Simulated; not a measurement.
Theory: DFT PBE, scalar-relativistic, plane waves, PAW. All cells share a 420 eV cutoff and Γ-centred k meshes spaced about 0.3 Å⁻¹ or finer (0.25 for metals, 2π included). No spin polarisation in the final relaxations.

Temperature and zero-point effects are left out. All come from trial cells, and lower structures may exist.

Question: Order these relaxed structures of ZrH5 by energy, lowest first, with the energy over the lowest of them.
1. Space group P-3m1 (No. 164), trigonal, a = 3.213 Å, c = 17.474 Å. Zr is surrounded by 7 H at 2.05–2.10 Å and 6 Zr at 3.21 Å; H on its first site has 1 H at 0.75 Å; H on its second site is surrounded by 1 H at 0.75 Å; around H on its third site lies 1 H at 0.75 Å; 2 more sites not described.
2. Space group P6/mmm (No. 191), hexagonal, a = 3.280 Å, c = 4.116 Å. Around Zr lie 14 H at 2.06–2.12 Å; H on a site of symmetry 3m is surrounded by 4 H at 1.89–1.92 Å, 3 Zr at 2.12 Å and 4 H at 2.19–2.20 Å; H on a site of symmetry 6/mmm is surrounded by 2 Zr at 2.06 Å and 12 H at 2.19 Å.

Answer: 1 (0 meV/atom), 2 (130 meV/atom). Forms: 1 P-3m1; 2 P6/mmm. Counting H atoms around Zr (those within 1.25 times the shortest such distance or 1.15 times the sum of covalent radii): cell 1 has Zr 7; cell 2 has Zr 14. Cell 1 holds H–H pairs as short as in free H₂ molecules (shortest 0.75 Å); in cell 2 the shortest H–H distance is 1.89 Å.

No dispersion correction is applied, so the spacing and binding between layers, chains or molecules are poorly described (P-3m1), and this can change margins and order among such cells. With hydrogen, zero-point motion can shift such differences by 10 meV/atom or more. The P-3m1 cell has imaginary phonons, to 193i cm⁻¹ on its k mesh, which in a cell without a gap can be an artefact. Without a clear test, and held by symmetry: P6/mmm. Some types were kept out of the candidates beforehand, so the set may lack a known form.

Time and hardware: 4 of the runs behind this (PBE cell relaxation; inputs of 6 to 12 atoms) needed 45 s to 1.7 min of wall time each, on one thread of Intel Xeon at 2.5 GHz (Skylake/Cascade Lake). Launch command: `dft run input.yaml --threads 1 --pin off --max-ram 2560MiB --backend cpu --events-out ev --progress --plain --runs-dir out`. The hosts were shared, and the program was a development build.
